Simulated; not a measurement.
This run works on a proposed trial structure, not on a known crystal.

Input and command of a plane-wave DFT calculation:

```yaml
crystal:
  lattice:
    - [5.9397129531, 0.0, 0.0]
    - [0.0, 6.9325586195, 0.0]
    - [0.0, 0.0, 5.2751554773]
  atoms:
    - { symbol: Sc, position: [0.406993403, 0.1242922522, 0.4857084429] }
    - { symbol: Sc, position: [0.906993403, 0.3757077478, 0.4857084429] }
    - { symbol: Sc, position: [0.093006597, 0.6242922522, 0.9857084429] }
    - { symbol: Sc, position: [0.593006597, 0.8757077478, 0.9857084429] }
    - { symbol: Al, position: [0.4240781163, 0.6258552244, 0.4988467511] }
    - { symbol: Al, position: [0.5759218837, 0.3741447756, 0.9988467511] }
    - { symbol: Al, position: [0.9240781163, 0.8741447756, 0.4988467511] }
    - { symbol: Al, position: [0.0759218837, 0.1258552244, 0.9988467511] }
    - { symbol: "N", position: [0.4373462159, 0.6102197472, 0.8695768413] }
    - { symbol: "N", position: [0.5626537841, 0.3897802528, 0.3695768413] }
    - { symbol: "N", position: [0.5988620037, 0.8601266413, 0.4038679645] }
    - { symbol: "N", position: [0.4011379963, 0.1398733587, 0.9038679645] }
    - { symbol: "N", position: [0.9373462159, 0.8897802528, 0.8695768413] }
    - { symbol: "N", position: [0.0626537841, 0.1102197472, 0.3695768413] }
    - { symbol: "N", position: [0.9011379963, 0.3601266413, 0.9038679645] }
    - { symbol: "N", position: [0.0988620037, 0.6398733587, 0.4038679645] }
basis:
  ecutwfc: 420
kpoints:
  mp_grid: { grid: [4, 4, 6] }
hamiltonian:
  xc: pbe
scf:
  occupations: { method: gaussian, width: 0.02 }
output:
  forces: true
  stress: true
  eigenvalues: true
  write_density: true
  write_potential: true
  elf: true
  volumetric_format: npy
relax:
  adjacent_minimum: "off"
  f_tol: 0.01
  max_steps: 30
  cell: { stress_tol: 0.1, fix: [volume] }
```

```bash
dft run input.yaml --threads 1 --pin off --max-ram 2560MiB --backend cpu --events-out ev --progress --plain --runs-dir out
```

Processor: Intel(R) Xeon(R) 6975P-C (Granite Rapids), 1 thread, on a host shared with other jobs.

Question: Estimate time, memory and problem size.

Answer: About 110 s, peak memory 0.68 GiB. It solves 64 bands at 36 k points (after reduction by symmetry) with about 4249 plane waves, in 28 SCF iterations over 5 ionic steps.
